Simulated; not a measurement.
The calculation used DFT PBE, scalar-relativistic, plane waves, PAW. Settings: cutoff 420 eV, Γ-centred meshes spaced at most about 0.3 Å⁻¹, and about 0.25 Å⁻¹ or finer for metals (2π included), Gaussian smearing. No spin polarisation.

Temperature and zero-point effects are left out.

Task: Which of these relaxed structures of Si7P is the lowest in energy?
A.

```xyz
16
Lattice="7.5795 0.0000 0.0000 -3.7897 6.5640 0.0000 0.0000 0.0000 6.5544" Properties=species:S:1:pos:R:3 pbc="T T T"
Si    1.9079    3.2745    5.3554
Si    1.9079    3.2745    1.1990
Si    3.7897    2.1880    4.4817
Si    3.7897    2.1880    2.0727
Si    3.7897    0.0150    1.1990
Si    3.7897    0.0150    5.3554
Si    1.8831    5.4633    2.0942
Si   -1.8831    5.4633    2.0942
Si    0.0000    2.2015    2.0942
Si    0.0000    2.2015    4.4602
Si   -1.8831    5.4633    4.4602
Si    1.8831    5.4633    4.4602
Si    5.6716    3.2745    5.3554
Si    5.6716    3.2745    1.1990
P     0.0000    0.0000    1.4239
P     0.0000    0.0000    5.1305
```

B.

```xyz
16
Lattice="3.8015 2.1948 6.4738 -3.8015 2.1948 6.4738 0.0000 -4.3896 6.4738" Properties=species:S:1:pos:R:3 pbc="T T T"
Si    0.0000    0.0000    8.5164
Si    0.0000    0.0000   10.9052
Si   -1.8940    1.0935   11.7511
Si    1.8940   -1.0935    7.6704
Si    0.0000   -2.1870   11.7511
Si    0.0000    2.1870    7.6704
Si    0.0000   -2.2107    4.4052
Si    1.9145    1.1053    4.4052
Si   -1.9145    1.1053    4.4052
Si    0.0000    2.2107   15.0163
Si   -1.9145   -1.1053   15.0163
Si    1.9145   -1.1053   15.0163
Si   -1.8940   -1.0935    7.6704
Si    1.8940    1.0935   11.7511
P     0.0000    0.0000   18.0499
P     0.0000    0.0000    1.3716
```

Result: B. The other, A, lies 18 meV/atom higher. Forms: B R-3m; A P-6m2. Counting Si atoms around P (those within 1.25 times the shortest such distance or 1.15 times the sum of covalent radii): B has P 3; A has P 3. B and A both hold Si–Si bonds in all directions. Both come from invented guesses. The lowest form computed isn't among them: it has space group P-3m1 (No. 164), 21.3 Å³/atom and lies 34 meV/atom below the best shown. Even the lowest of the cells shown lies +0.03 eV/atom against the elements.

For metals, differences of a few meV/atom aren't resolved. Cells relaxed within their symmetry can be saddle points. Some types were kept out of the candidates beforehand, so the set may lack a known form.
